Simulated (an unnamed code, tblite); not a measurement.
RbAgBr₂: GFN2-xTB, run from Python

These are simulated results from tblite 0.8.0, not measurements. The cell was built from a prototype and was relaxed with r2SCAN in plane waves (unnamed code). It may be hypothetical. All runs are without spin polarisation.

It is tetragonal, P4/mmm (No. 123); conventional cell a = 4.518 Å, c = 6.356 Å, 32.44 Å³ an atom. Rb is surrounded by 6 Br at 3.18–3.19 Å; Br is surrounded by 2 Rb at 3.18 Å and 4 Ag at 3.19 Å; Ag is surrounded by 6 Br at 3.18–3.19 Å; Br is surrounded by 2 Ag at 3.18 Å and 4 Rb at 3.19 Å.

tblite solves periodic systems at the zone centre alone, so the script builds a cluster of 2×2×2 conventional cells (32 atoms), which folds in a coarse mesh of k points.

Input script:

```python
import json
from ase import Atoms
from ase.build import make_supercell
from ase.units import Bohr, GPa, Hartree
from tblite.interface import Calculator

atoms = Atoms(['Rb', 'Br', 'Ag', 'Br'],
              cell=[[4.517993, 0.0, 0.0], [0.0, 4.517993, -0.0], [0.0, -0.0, 6.356325]],
              scaled_positions=[[0.0, 0.0, 0.0], [-0.0, 0.0, 0.5], [0.5, 0.5, 0.5], [0.5, 0.5, -0.0]],
              pbc=True)
cluster = make_supercell(atoms, [[2, 0, 0], [0, 2, 0], [0, 0, 2]])
calc = Calculator('GFN2-xTB', cluster.numbers, cluster.positions / Bohr, lattice=cluster.cell[:] / Bohr, periodic=cluster.pbc)
calc.set('temperature', 0.02 / Hartree)
calc.set('max-iter', 150)
res = calc.singlepoint()
levels = res.get('orbital-energies') * Hartree
nv = round(res.get('orbital-occupations').sum() / 2)
cells = len(cluster) // len(atoms)
out = {'energy_per_cell': res.get('energy') * Hartree / cells, 'homo': levels[nv - 1], 'lumo': levels[nv],
       'stress': (-res.get('virial') * Hartree / cluster.get_volume() / GPa).tolist(), 'charges': res.get('charges')[:len(atoms)].tolist(), 'electrons': 2 * nv / cells}
json.dump(out, open('results.json', 'w'))
for key, value in out.items():
    print(key, value)
```

Command: `python run.py`.

What it printed:

```
------------------------------------------------------------
  cycle        total energy    energy error   density error
------------------------------------------------------------
      1     -99.03645002464  -9.9104927E+01   4.5264905E-01
      2     -99.76211924521  -7.2566922E-01   1.6176813E-01
      3     -100.0350289287  -2.7290968E-01   1.2097973E-01
      4     -100.0353488081  -3.1987938E-04   1.0726361E-01
      5     -100.0180511864   1.7297622E-02   4.2885137E-02
      6     -100.0345698387  -1.6518652E-02   3.0708289E-02
      7     -100.0370116479  -2.4418092E-03   5.3247482E-03
      8     -100.0368249905   1.8665744E-04   6.5884741E-03
      9     -100.0371571542  -3.3216374E-04   1.2680508E-03
     10     -100.0371622520  -5.0977528E-06   1.2037943E-04
     11     -100.0371622404   1.1591112E-08   6.5613958E-05
     12     -100.0371622596  -1.9242009E-08   6.4534456E-06
------------------------------------------------------------

energy_per_cell -340.2687298785941
homo -10.945907386190555
lumo -9.635460827391311
stress [[-0.6927897412995914, 2.4449268079109925e-07, 1.8010231327838704e-06], [2.444926808111087e-07, -0.6927897413003539, 1.8010233754976992e-06], [1.8010231327807863e-06, 1.8010233755164317e-06, -2.0657894967384385]]
charges [0.4691911324652854, -0.2759148947846013, 0.19283184517854213, -0.3861282231719492]
electrons 26.0
```

The cycle table is in hartree for the whole cluster, and the lines after it are in eV (the energy for one cell). The printed stress is in GPa and positive in compression, and the pressure is its mean diagonal.

GFN2-xTB gives a gap of 1.31 eV. On the same cell, plane-wave PBE (unnamed code, 6×6×4 k points and the special points) gives a gap of 1.19 eV and r2SCAN a gap of 1.75 eV; on shared hosts these took about 7.1 and 19 core-seconds on the 4-atom cell. Semilocal gaps usually lie below measured ones. xTB was fitted to molecules, so gaps, charges and pressures of solids can be far off, and the gap also depends on the size of the cluster.

The same script was run on cells scaled at fixed shape and fractional coordinates:

```
volume (Å³/atom)  energy (meV/atom)  pressure (GPa, positive in compression)  gap (eV)
           28.54                5.1                                     1.96      1.47
           30.49               -6.9                                     0.19      1.38
           32.44                0.0                                    -1.15      1.31
           34.38               19.2                                    -1.98      1.26
           36.33               46.9                                    -2.53      1.22
```

A Birch-Murnaghan fit puts the minimum at 30.64 Å³/atom, 5.6 % below the given cell, with a bulk modulus of 23.1 GPa at fixed shape.

xTB was fitted mostly to molecules, and a small cluster samples few k points, so gaps, pressures and kinks along a curve can be far from a solid's.

The runs are scalar-relativistic, without spin-orbit coupling.
